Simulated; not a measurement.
Theory: DFT PBE, scalar-relativistic, plane waves, PAW. Settings: cutoff 420 eV, Γ-centred meshes spaced at most about 0.3 Å⁻¹, and about 0.25 Å⁻¹ or finer for metals (2π included), Gaussian smearing. No spin polarisation in the final relaxations.

These are static total energies at zero pressure. All come from trial cells, and lower structures may exist.

Question: Which of these relaxed structures of Sn₃PN is the lowest in energy?
A.

```
CELL_PARAMETERS angstrom
4.79271 0.00000 0.00000
0.00000 4.79271 0.00000
0.00000 0.00000 4.79271
ATOMIC_POSITIONS crystal
Sn 0.00000 0.50000 0.50000
Sn 0.50000 0.50000 0.00000
Sn 0.50000 0.00000 0.50000
P 0.00000 0.00000 0.00000
N 0.50000 0.50000 0.50000
```

B.

```
CELL_PARAMETERS angstrom
-1.79456 1.79456 8.68404
1.79456 -1.79456 8.68404
1.79456 1.79456 -8.68404
ATOMIC_POSITIONS crystal
Sn 0.58137 0.58137 0.00000
Sn 0.41863 0.41863 0.00000
Sn 0.75000 0.25000 0.50000
P 0.25000 0.75000 0.50000
N 0.00000 0.00000 0.00000
```

C.

```
CELL_PARAMETERS angstrom
3.20379 0.00000 0.00000
0.00000 3.80691 4.47677
0.00000 -3.80691 4.47677
ATOMIC_POSITIONS crystal
Sn 0.00000 0.65476 0.23309
Sn 0.00000 0.23309 0.65476
Sn 0.50000 0.12332 0.12332
P 0.00000 0.73331 0.73331
N 0.50000 0.36352 0.36352
```

D.

```
CELL_PARAMETERS angstrom
4.64574 0.00000 0.00000
0.00000 4.64574 0.00000
0.00000 0.00000 6.02545
ATOMIC_POSITIONS crystal
Sn 0.00000 0.00000 0.46209
Sn 0.50000 0.00000 0.80012
Sn 0.00000 0.50000 0.80012
P 0.00000 0.00000 0.03783
N 0.50000 0.50000 0.84383
```

Answer: C. It has space group Amm2 (No. 38); the next, D, with space group P4mm (No. 99), lies 156 meV/atom higher. Counting N or P atoms around Sn (for each partner element, those within 1.25 times its shortest distance or 1.15 times the sum of covalent radii, where it is the nearest in units of that sum or under 1.3; a slash parts the counts of unlike sites), the lowest and the next both have Sn 1/4. Even the lowest lies +0.42 eV/atom against the elements.

Cells relaxed within their symmetry can be saddle points. Some candidate types were left out of the draw beforehand, so a known form may be missing.

Time and hardware: 4 of the runs behind this (PBE cell relaxation; inputs of 5 atoms) needed 20 s to 10 min of wall time each, on one thread of Arm Neoverse V1. Launch command: `dft run input.yaml --threads 1 --pin off --max-ram 2560MiB --backend cpu --events-out ev --progress --plain --runs-dir out`. The hosts were shared, and the program was a development build.
